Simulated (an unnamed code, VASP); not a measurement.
## BaO in VASP and in the unnamed code

The input POSCAR:

```
BaO
1.0
    4.7030465936      0.0000000000      0.0000000000
   -2.3515232968      4.0729578252      0.0000000000
    0.0000000000      0.0000000000      5.7834998654
Ba O
2 2
Direct
    0.3333333333      0.6666666667      0.2500000000
    0.6666666667      0.3333333333      0.7500000000
    0.6666666667      0.3333333333      0.2500000000
    0.3333333333      0.6666666667      0.7500000000
```

Contents of INCAR.step1:

```
ALGO     = Normal         # electronic algorithm
EDIFF    = 1E-4           # SCF threshold, eV
ENCUT    = 520            # plane-wave cutoff, eV
GGA      = PE             # functional
ISMEAR   = 0              # smearing method
LASPH    = T              # aspherical terms in the spheres
LCHARG   = F              # write CHGCAR
LREAL    = F              # projectors in reciprocal space
LWAVE    = T              # write WAVECAR
NBANDS   = 24             # bands
NELM     = 100            # most SCF steps
PREC     = Accurate       # precision mode
SIGMA    = 0.01           # smearing width, eV
```

File INCAR.step2:

```
ALGO     = Normal         # electronic algorithm
EDIFF    = 1E-6           # SCF threshold, eV
ENCUT    = 520            # plane-wave cutoff, eV
ISIF     = 2              # what is computed and relaxed
ISMEAR   = 0              # smearing method
ISTART   = 1            
LASPH    = T              # aspherical terms in the spheres
LCHARG   = T              # write CHGCAR
LELF     = T              # ELF
LMIXTAU  = T            
LREAL    = F              # projectors in reciprocal space
LVHAR    = T            
LWAVE    = F              # write WAVECAR
METAGGA  = R2SCAN         # meta-GGA
NBANDS   = 24             # bands
NELM     = 100            # most SCF steps
PREC     = Accurate       # precision mode
SIGMA    = 0.01           # smearing width, eV
```

Contents of KPOINTS:

```
k-points
0
Gamma
  6 6 6
```

Input for the unnamed code:

```yaml
crystal:
  lattice:
    - [4.7030465936, 0.0, 0.0]
    - [-2.3515232968, 4.0729578252, 0.0]
    - [0.0, 0.0, 5.7834998654]
  atoms:
    - { symbol: Ba, position: [0.3333333333, 0.6666666667, 0.25] }
    - { symbol: Ba, position: [0.6666666667, 0.3333333333, 0.75] }
    - { symbol: O, position: [0.6666666667, 0.3333333333, 0.25] }
    - { symbol: O, position: [0.3333333333, 0.6666666667, 0.75] }
kpoints:
  mp_grid: { grid: [6, 6, 6] }
  band_path:
    path:
      - [0.0, 0.0, 0.0]
      - [0.5, 0.0, 0.0]
      - [0.3333333333, 0.3333333333, 0.0]
      - [0.0, 0.0, 0.5]
      - [0.5, 0.0, 0.5]
      - [0.3333333333, 0.3333333333, 0.5]
    npoints: 1
hamiltonian:
  xc: r2scan
scf:
  occupations: { method: fixed }
  n_extra_bands: 5
output:
  forces: true
  stress: true
  eigenvalues: true
  write_density: true
  write_potential: true
  elf: true
  volumetric_format: npy
```

Change from the starting cell: hydrostatic strain +3.7%.

Alike in both runs: task single point; functional r2SCAN; k mesh 6 × 6 × 6; no spin polarisation.

|  | VASP | unnamed code |
| --- | --- | --- |
| version | VASP 6.6.1 | unnamed code |
| potentials or method | VASP PAW PBE potentials, release 64 (Ba_sv, O) | plane waves, PAW |
| plane-wave cutoff (eV) | 520 | 500 |
| occupations | gaussian, width 0.01 eV | fixed |
| valence electrons in the cell | 32 | 32 |

|  | VASP | unnamed code | unnamed code less VASP |
| --- | --- | --- | --- |
| gap on the k mesh at the Fermi level (eV) | 2.47 | 2.47 | -0.002 |
| pressure (GPa) | -4.2 | -5.2 | -0.94 |
| largest component of the traceless stress (GPa) | 0.25 | 0.16 | -0.089 |

Caveats: the PAW data sets were made with another functional, which shifts forces and pressure a little (VASP); spin-orbit coupling is left out, which moves the levels of the heavy elements. A k mesh can miss the band edges.

Run times:

|  | VASP | unnamed code |
| --- | --- | --- |
| wall time | not given | 10 s |
| run on | 1 core | 4 threads |
| processor | Intel Xeon Platinum 8259CL (Skylake/Cascade Lake) | not recorded |
| launch command | `mpirun -np 1 vasp_std > vasp.out` | `dft run input.yaml --threads 4 --pin off --max-ram 3686MiB --backend cpu --events-out ev --progress --plain --runs-dir out` |

Each time is that of a single run on a shared host, so it is rough. A run may also have computed things that aren't shown. The unnamed code was a development build.
